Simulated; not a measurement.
**AlN (rocksalt type): a single-point run**

The task is a single-point run on AlN (rocksalt type). The structure is shown as the input types it.

Method: DFT, PBEsol, PAW with the program's default frozen-core files, scalar-relativistic.

**1. Starting point**

It takes space group Fm-3m (No. 225, cubic). Conventional cell: a = 3.755 Å, b = 3.755 Å, c = 3.755 Å, α = 90.00°, β = 90.00°, γ = 90.00°. Al (site symmetry m-3m) is surrounded by 6 N at 1.88 Å. N (site symmetry m-3m) is surrounded by 6 Al at 1.88 Å.

As a file:

```cif
data_structure
_symmetry_space_group_name_H-M 'Fm-3m'
_symmetry_Int_Tables_number 225
_cell_length_a 3.7553
_cell_length_b 3.7553
_cell_length_c 3.7553
_cell_angle_alpha 90.000
_cell_angle_beta 90.000
_cell_angle_gamma 90.000
_cell_volume 52.96
loop_
_atom_site_label
_atom_site_type_symbol
_atom_site_symmetry_multiplicity
_atom_site_Wyckoff_symbol
_atom_site_fract_x
_atom_site_fract_y
_atom_site_fract_z
_atom_site_occupancy
Al1 Al 4 a 0.00000 0.00000 0.00000 1
N1 N 4 b 0.50000 0.00000 0.00000 1
```

**2. Input and run**

The input, input.yaml:

```yaml
crystal:
  lattice:
    - [0.0, 1.8776260081, 1.8776260081]
    - [1.8776260081, 0.0, 1.8776260081]
    - [1.8776260081, 1.8776260081, 0.0]
  atoms:
    - { symbol: Al, position: [0.0, 0.0, 0.0] }
    - { symbol: "N", position: [0.5, 0.5, 0.5] }
kpoints:
  mp_grid: { grid: [17, 17, 17] }
scf:
  occupations: { method: fermi_dirac, width: 0.1 }
  max_iter: 80
hamiltonian:
  xc: pbesol
  pseudopotentials: { kind: paw }
output:
  forces: true
  stress: true
  eigenvalues: true
  populations: true
basis:
  ecutrho_ratio: 2
```

The run is started by

```sh
$ dft run input.yaml --threads 1 --pin off --max-ram 2048MiB --backend cpu --events-out ev --progress --plain --runs-dir out
```

What happens when this is run?

This run ends as converged, with warnings (cutoff below recommended). It gives a pressure of 91 GPa, which is large; a structure far from rest gives such values too, whatever the setting.

The suspect setting: basis.ecutrho_ratio is 2. The density cutoff must be at least four times the energy cutoff of the waves.

To check: delete basis.ecutrho_ratio (the default then holds).

Cost: of two timed runs behind this (inputs of 2 atoms), the shorter took 1.6 s of wall time and the longer 3.2 s, on one thread of Intel Xeon Platinum 8488C (Sapphire Rapids). The hosts were shared, so the times are rough. The program was a development build.
